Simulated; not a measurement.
# Which arrangement of a defect in cubic perovskite SrHfO3 is lowest?

Calculated with an electronic-structure code (density functional theory, PAW, plane waves); no spin–orbit coupling unless a column names it. Supercell Sr9Hf8O24, charge +2, a = 8.211 Å, b = 8.211 Å, c = 8.211 Å, α = 90.00°, β = 90.00°, γ = 90.00°, the single k point (¼, ¼, ¼) without its symmetry partners. All starts hold the same atoms, so total energies compare directly. Each was relaxed with PBEsol in a fixed cell; other functionals are single points on PBEsol atoms.

Starts (places in fractions of the cell):
- start 1: an added Sr started as a split pair with a Hf atom at (0.250, 0.250, 0.250)
- start 2: Sr started midway between two neighbours at (0.375, 0.375, 0.500)
- start 3: Sr started on an O site and O started in the widest void, 3.56 Å apart on the ideal sites at (0.250, 0.250, 0.500; 0.500, 0.500, 0.250)

Q: Which start is likely to end lowest, and by about how much?

A: PBEsol: start 2, start 3 (one structure), by 2.64 eV over the next; r²SCAN: start 2, start 3 (one structure), by 3.10 eV over the next; HSE06: start 2, start 3 (one structure), by 3.04 eV over the next.

```csv
start,PBEsol energy above the lowest (eV),r²SCAN energy above the lowest (eV),HSE06 energy above the lowest (eV),"moment (μB; PBEsol, HSE06)",nearest atoms at the end (Å)
start 1,2.64,3.10,3.04,0 (no spin),"O 2.22, O 2.25, O 2.32, O 2.44"
start 2,0.00,0.00,0.00,0 (no spin),"O 2.39, O 2.39, O 2.39, O 2.40"
start 3,0.00,0.00,0.00,0 (no spin),"O 2.39, O 2.39, O 2.39, O 2.39"
```

The functionals agree on the lowest. By HSE06 the Boltzmann weight of the second against the lowest is about 5e-16 at 1000 K, before site counts and vibrations. In start 1, start 3 an atom moved over 1.2 Å, so the end is another structure than the start's name says.

Nearest atoms count from the first placed atom, else from the first vacant site. Each end is a point of small forces, not tested as a minimum, and a lower structure may exist that no start reached. The ideal cubic host may itself distort, and open points of one kind can be equal by symmetry.

Cost: 9 timed runs behind this (inputs of 41 atoms) took 20 s to 3.1 min of wall time each (median 99 s), on 7 threads of Arm Neoverse V2. Among them: r2SCAN single point (3 runs), 20 to 22 s each; PBEsol relaxation (2 runs), 85 s to 3.1 min each; HSE06 single point (3 runs), 2.3 to 2.6 min each. Launch command: `dft run in.yaml --threads 7 --pin off --max-ram 13300MiB --runs-dir r --events-out ev --progress --plain`. The times give a sense of scale, and aren't a controlled comparison. The machines were shared, so the times are rough. The program was a development build.
